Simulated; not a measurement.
# YbSn (101): surface energy and levels

This session takes YbSn and sets out to relax the bulk, then cut the (101) surface, relax it and get its surface energy and levels.

Program: an electronic-structure code. Level of theory: DFT PBE, scalar-relativistic, plane waves, PAW. These are calculated values, not measurements.

**1. The starting structure**

The structure is tetragonal, space group P4/mmm (No. 123). The conventional cell has a = 3.456 Å, b = 3.456 Å, c = 4.530 Å, α = 90.00°, β = 90.00°, γ = 90.00°. Yb (site symmetry 4/mmm) has 8 Sn at 3.33 Å and 4 Yb at 3.46 Å as nearest neighbours. Sn (site symmetry 4/mmm) is surrounded by 8 Yb at 3.33 Å and 4 Sn at 3.46 Å.

Coordinates:

```cif
data_structure
_symmetry_space_group_name_H-M 'P4/mmm'
_symmetry_Int_Tables_number 123
_cell_length_a 3.4564
_cell_length_b 3.4564
_cell_length_c 4.5304
_cell_angle_alpha 90.000
_cell_angle_beta 90.000
_cell_angle_gamma 90.000
_cell_volume 54.12
loop_
_atom_site_label
_atom_site_type_symbol
_atom_site_symmetry_multiplicity
_atom_site_Wyckoff_symbol
_atom_site_fract_x
_atom_site_fract_y
_atom_site_fract_z
_atom_site_occupancy
Yb1 Yb 1 a 0.00000 0.00000 0.00000 1
Sn1 Sn 1 d 0.50000 0.50000 0.50000 1
```

**2. Probe: one point at the start**

input.yaml

```yaml
crystal:
  lattice:
    - [3.4564176509, 0.0, 0.0]
    - [0.0, 3.4564176509, 0.0]
    - [0.0, 0.0, 4.5303759922]
  atoms:
    - { symbol: Yb, position: [0.0, 0.0, 0.0] }
    - { symbol: Sn, position: [0.5, 0.5, 0.5] }
basis:
  ecutwfc: 420
kpoints:
  mp_grid: { grid: [6, 6, 4] }
hamiltonian:
  xc: pbe
scf:
  occupations: { method: gaussian, width: 0.1 }
output:
  forces: true
  stress: true
  eigenvalues: true
```

The run is started by

```console
$ dft run input.yaml --threads 2 --pin off --max-ram 5632MiB --backend cpu --events-out ev --progress --plain --runs-dir out
```

What it wrote, shortened:

```text
Warning: RAYON_NUM_THREADS=2 ignored (pool sized by the plan → 2); use --threads N
[...]
Pseudopotentials: kind: paw
Pseudopotential: Yb, paw, valence charge 24, recommended cutoff 420 eV (normal), Yb.paw
Pseudopotential: Sn, paw, valence charge 14, recommended cutoff 420 eV (normal), Sn.paw
Functional definition: PBE
[...]
Crystal: 2 atoms, lattice volume = 54.124 Å³
Basis set: ecut = 420 eV, 1035 PW (Γ), exchange–correlation on 48×48×64 points (8 copies of the dense FFT grid, shifted against one another)
Bands: 23, of which v1, the nominal top of the filled ones, is band 19 counted from 1 (18 counted from 0)
Symmetry: 16 space group operations
Space group: P4/mmm (ITA 123), of the structure as read, at distance tolerance 3.8e-5 Å
[...]
SCF iter   7: F=-19820.438394 eV  HF=-19820.438394 eV  |F-HF|=2.98e-8  |Δ(HF+E_count)|=   1.28e-7  Δρ=8.02e-6  dr2=2.99e-8  ethr=2.63e-10  ⟨swp⟩=8.1  Hψ=3986  notcnv=0
[...]
SCF converged after 7 iterations
Free energy (F): -19820.438394 eV
[...]
E sigma→0 (E₀):  -19820.433903 eV
Entropy (-TS):   -0.008983 eV (-4.492 meV/atom)
Fermi energy:    12.805367 eV
[...]
--- Forces (eV/Å), atoms counted from 1 ---
  atom   1  Yb     0.00000000    -0.00000000     0.00000000
  atom   2  Sn     0.00000000    -0.00000000     0.00000000
[...]
--- Stress (GPa, compression-positive) ---
       -0.406450       0.000000       0.000000
        0.000000      -0.406450       0.000000
        0.000000       0.000000       0.969823
  P = ⅓ Tr σ = 0.0523 GPa (0.523 kbar)
--- Band table (eV; the first three rows and the last of 30) ---
[... band rows left out ...]
[...]
```

Run time: 1.6 s. Hardware: 2 threads of AMD EPYC 9R45 (Zen 5), shared host; peak memory 0.41 GiB.

The probe gives pressure 0.1 GPa, largest force 0.00 eV/Å, gap on this mesh none (metal). By this gap the next run takes a mesh of 12×12×10.

**3. The relaxation**

input.yaml: that of step 2 with these lines changed.

```diff
@@ -11,3 +11,3 @@
 kpoints:
-  mp_grid: { grid: [6, 6, 4] }
+  mp_grid: { grid: [12, 12, 10] }
 hamiltonian:
@@ -20 +20,10 @@
   eigenvalues: true
+  write_density: true
+  write_potential: true
+  elf: true
+  volumetric_format: npy
+relax:
+  adjacent_minimum: "off"
+  f_tol: 0.005
+  max_steps: 80
+  cell: { stress_tol: 0.05 }
```

The run is started by

```console
$ dft run input.yaml --threads 2 --pin off --max-ram 5632MiB --backend cpu --events-out ev --progress --plain --runs-dir out
```

What it wrote, shortened:

```text
Warning: RAYON_NUM_THREADS=2 ignored (pool sized by the plan → 2); use --threads N
[...]
Pseudopotentials: kind: paw
Pseudopotential: Yb, paw, valence charge 24, recommended cutoff 420 eV (normal), Yb.paw
Pseudopotential: Sn, paw, valence charge 14, recommended cutoff 420 eV (normal), Sn.paw
Functional definition: PBE
[...]
Crystal: 2 atoms, lattice volume = 54.124 Å³
[...]
[... band rows left out ...]
[...]
--- Relaxed structure (3 steps of the walk, 3 accepted, 1 SCFs on fresh bases) ---
  F+E_penalty+E_count = -19820.47499864 eV   max|allowed force component| = 5.128e-30 eV/Å   (the final SCF, on the basis selected at the relaxed cell)
  cell:  # Å, volume = 54.0804 Å³
    - [3.475811174984432, 8.799158599674842e-35, 0.0]
    - [8.799158599674842e-35, 3.475811174984432, 0.0]
    - [0.0, 0.0, 4.476386474672612]
  atoms:
    - { symbol: Yb, position: [-4.021529366771898e-87, -1.3059470130822389e-36, 0.0] }
    - { symbol: Sn, position: [0.5, 0.5, 0.5] }
```

Wall time 12 s (2 threads of AMD EPYC 9R45 (Zen 5), shared host); peak memory 0.56 GiB.

Relaxation path:

| step | energy from step 1 (eV/cell) | largest force component (eV/Å) | pressure (GPa) | volume (Å³) |
| --- | --- | --- | --- | --- |
| 1 | 0.0000 | 0.0000 | -0.11 | 54.12 |
| 2 | -0.0018 | 0.0000 | 0.09 | 53.96 |
| 3 | -0.0018 | 0.0000 | 0.00 | 54.08 |
| 4 | -0.0018 | 0.0000 | 0.00 | 54.08 |

Step 1 is the start. Step 4 repeats the geometry before it on a plane-wave basis chosen anew for that cell, so its energy need not be comparable with the rows above.

|  | before | after | change |
| --- | --- | --- | --- |
| a (Å) | 3.456 | 3.476 | +0.6 % |
| b (Å) | 3.456 | 3.476 | +0.6 % |
| c (Å) | 4.530 | 4.476 | -1.2 % |
| volume (Å³/atom) | 27.06 | 27.04 | -0.1 % |
| shortest distance (Å) | 3.332 | 3.324 | -0.2 % |
| space group (0.01 Å) | P4/mmm | P4/mmm | same |

Forces and stress were held to the start's 16 operations: a distortion of lower symmetry was not tested.

Density in a lattice plane of the grid's cell (edges 3.48 and 4.48 Å, at 0.500 of the third edge), which holds Sn.

Ten even steps from ' ' (0.08 e/Å³) to '@' (15.88 e/Å³):
```
                                    
                                    
                                    
                                    
                                    
                                    
                ......              
            ..::--==--::..          
            ..--**%%**--..          
            ::==%%@@%%==::          
            ..--**%%**--..          
            ..::--==--::..          
                ......              
                                    
                                    
                                    
                                    
                                    
                                    
                                    
```
Columns run along the first of these edges and rows up along the second, over one cell in 18 and 20 even steps from the bottom left corner. Atoms in the plane (fractional): Sn at (0.50, 0.50).

ELF in the same plane.

Ten even steps from '0' (0.00) to '9' (0.59):
```
111234566666543211
222356788888765322
334578999999987543
456799999999999765
567899877677899876
677886655555668877
677765543334556777
667655421012455676
666554200000245566
666554200000245566
666554200000245566
667655421012455676
677765543334556777
677886655555668877
567899877677899876
456799999999999765
334578999999987543
222356788888765322
111234566666543211
111233455555433211
```
Columns run along the first of these edges and rows up along the second, over one cell in 18 and 20 even steps from the bottom left corner. Atoms in the plane (fractional): Sn at (0.50, 0.50).

Both are smooth fields of the valence electrons: close to the nuclei they are not physical.

Maxima of ELF outside the ion cores: 0.61 beside Sn, off the lines to its neighbours, 1.5 Å from Sn.

**4. Variant: hubbard.sites [{species: Yb, l: f, u_eff: 8.0}], hubbard.double_counting fll**

input.yaml

```yaml
crystal:
  lattice:
    - [3.475811175, 0.0, 0.0]
    - [0.0, 3.475811175, 0.0]
    - [0.0, 0.0, 4.4763864747]
  atoms:
    - { symbol: Yb, position: [0.0, 0.0, 0.0] }
    - { symbol: Sn, position: [0.5, 0.5, 0.5] }
basis:
  ecutwfc: 420
kpoints:
  mp_grid: { grid: [12, 12, 10] }
hamiltonian:
  xc: pbe
  hubbard: { sites: [{ species: Yb, l: f, u_eff: 8.0 }], double_counting: fll }
scf:
  occupations: { method: gaussian, width: 0.1 }
output:
  forces: true
  eigenvalues: true
  stress: true
```

The run is started by

```console
$ dft run input.yaml --threads 2 --pin off --max-ram 5632MiB --backend cpu --events-out ev --progress --plain --runs-dir out
```

What it wrote, shortened:

```text
Warning: RAYON_NUM_THREADS=2 ignored (pool sized by the plan → 2); use --threads N
Yb: projections on atomic orbitals take those of the free atom [Kr 4d10] 4f14 5s2 5p6 5d0 6s2, of charge +0.00 (hamiltonian.pseudopotentials.projection_atoms); the dataset's partial waves leave at most 1.5e-4 of an orbital's norm unspanned inside its sphere
[...]
Fermi energy:    12.589872 eV
[...]
--- Forces (eV/Å), atoms counted from 1 ---
  atom   1  Yb    -0.00000000     0.00000000     0.00000000
  atom   2  Sn     0.00000000    -0.00000000     0.00000000
[...]
--- Stress (GPa, compression-positive) ---
        1.510096       0.000000       0.000000
        0.000000       1.510096       0.000000
        0.000000       0.000000       3.275782
  P = ⅓ Tr σ = 2.0987 GPa (20.987 kbar)
--- Band table (eV; the first three rows and the last of 168) ---
[... band rows left out ...]
[...]
Occupation matrices written to <dir>
```

It took 4.9 s on 2 threads of AMD EPYC 9R45 (Zen 5), shared host; peak memory 0.67 GiB.

| run | ending | energy change | pressure (GPa) | gap (eV) | force (eV/Å) | cycles | time |
| --- | --- | --- | --- | --- | --- | --- | --- |
| step 3 | converged | 0 | 0.0 | 0.00 | 0.00 | - | 12 s |
| variant | converged | +204.0 meV/atom (U changed: no physical gain or loss) | 2.1 | 0.00 | 0.00 | 9 | 4.9 s |

Changing the Hubbard U moves the energy by +204.0 meV/atom, and the pressure goes from 0.0 to 2.1 GPa. The U term adds an energy of its own, so the shift says nothing about which run is better.

**5. Bulk reference on the slab's mesh**

input.yaml

```yaml
crystal:
  lattice:
    - [3.475811175, 0.0, 0.0]
    - [0.0, 5.6673890986, 0.0]
    - [0.0, 2.1317158773, 2.7453689629]
  atoms:
    - { symbol: Yb, position: [0.0, 0.0, 0.0] }
    - { symbol: Sn, position: [0.5, 0.5, 0.0] }
basis:
  ecutwfc: 420
kpoints:
  mp_grid: { grid: [10, 6, 13] }
hamiltonian:
  xc: pbe
scf:
  occupations: { method: gaussian, width: 0.1 }
output:
  forces: true
  stress: true
  eigenvalues: true
```

The run is started by

```console
$ dft run input.yaml --threads 2 --pin off --max-ram 5632MiB --backend cpu --events-out ev --progress --plain --runs-dir out
```

What it wrote, shortened:

```text
Warning: crystal.symmetry: narrowed to the stabiliser of the k-point mesh — unitary ops 16 → 4; excluded 12 operations that carry a point of the 10×6×13 mesh (shift [0, 0, 0]) off the mesh (the run samples exactly the mesh kpoints.mp_grid names, as under crystal.symmetry.detect: false, [...]
Warning: RAYON_NUM_THREADS=2 ignored (pool sized by the plan → 2); use --threads N
[...]
Pseudopotentials: kind: paw
Pseudopotential: Yb, paw, valence charge 24, recommended cutoff 420 eV (normal), Yb.paw
Pseudopotential: Sn, paw, valence charge 14, recommended cutoff 420 eV (normal), Sn.paw
[...]
SCF converged after 7 iterations
Free energy (F): -19820.473843 eV
[...]
E sigma→0 (E₀):  -19820.469820 eV
Entropy (-TS):   -0.008046 eV (-4.023 meV/atom)
Fermi energy:    12.743931 eV
[...]
--- Forces (eV/Å), atoms counted from 1 ---
  atom   1  Yb     0.00000000     0.00000000     0.00000000
  atom   2  Sn     0.00000000     0.00000000     0.00000000
[...]
--- Stress (GPa, compression-positive) ---
        0.437007      -0.000000       0.000000
       -0.000000      -0.324299       0.132642
        0.000000       0.132642      -0.271981
  P = ⅓ Tr σ = -0.0531 GPa (-0.531 kbar)
--- Band table (eV; the first three rows and the last of 240) ---
[... band rows left out ...]
[...]
```

Wall time 3.5 s (2 threads of AMD EPYC 9R45 (Zen 5), shared host); peak memory 0.56 GiB.

The bulk reference has the slab's in-plane cell, mesh and smearing. Its energy with the smearing taken to zero: -9910.2349 eV/atom.

**6. Cutting the (101) slab**

Miller indices refer to the conventional cell of the relaxed bulk, P4/mmm (No. 123): a = 3.476 Å, b = 3.476 Å, c = 4.476 Å, α = 90.00°, β = 90.00°, γ = 90.00°.

The slab is a (101) slab, 8.2 Å thick as cut, with 15 Å of vacuum; its outer planes are YbSn (top) and YbSn (bottom).

The slab as cut. Its planes from the bottom up:

| plane | atoms per cell | height over the lowest (Å) |
| --- | --- | --- |
| 1 | YbSn | 0.00 |
| 2 | YbSn | 2.75 |
| 3 | YbSn | 5.49 |
| 4 | YbSn | 8.24 |

(Part 1 of 3 ends here.)
